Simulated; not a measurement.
All numbers below come from DFT PBE, scalar-relativistic, plane waves, PAW. Settings: cutoff 420 eV, Γ-centred meshes spaced at most about 0.3 Å⁻¹, and about 0.25 Å⁻¹ or finer for metals (2π included), Gaussian smearing. No spin polarisation.

Temperature and zero-point effects are left out.

Two forms of AlB3P4 were relaxed alike.

1. Space group Pmm2 (No. 25), orthorhombic, a = 3.347 Å, b = 6.814 Å, c = 4.838 Å. Al is surrounded by 4 P at 2.27–2.31 Å; B on a site of symmetry m is surrounded by 4 P at 2.01–2.04 Å; B on a site of symmetry mm2 is surrounded by 4 P at 1.97–2.03 Å; around P on a site of symmetry m lie 3 B at 1.97–2.01 Å and 1 Al at 2.31 Å; around P on a site of symmetry mm2 lie 4 B at 2.03–2.04 Å; 1 more site not described.

2. Space group R3m (No. 160), trigonal, a = 3.354 Å, c = 33.943 Å. Al has 3 P at 2.23 Å and 1 P at 2.39 Å; around B on its first site lie 4 P at 1.97–2.03 Å; B on its second site is surrounded by 4 P at 1.97–2.04 Å; B on its third site has 4 P at 1.97–2.04 Å; P on its first site is surrounded by 1 B at 1.97 Å and 3 Al at 2.23 Å; 3 more sites not described.

Question: Which would you expect to be lower, and how large is the difference?

Answer: Cell 1 is lower, by 23 meV/atom. Cell 1 has Al and B ordered on zinc blende sites, space group Pmm2 (No. 25), 13.8 Å³/atom and a gap of 0.41 eV on its mesh; cell 2 has Al and B ordered on zinc blende sites, space group R3m (No. 160), 13.8 Å³/atom and no gap. Both come from invented guesses. The lowest form computed isn't among them: it has Al and B ordered on zinc blende sites, space group P-4m2 (No. 115), 13.8 Å³/atom and lies 13 meV/atom below the best shown.

For metals, differences of a few meV/atom aren't resolved. Kohn–Sham gaps at this level usually fall short of measured ones. Cells relaxed within their symmetry can be saddle points. Some candidate types were left out of the draw beforehand, so a known form may be missing.
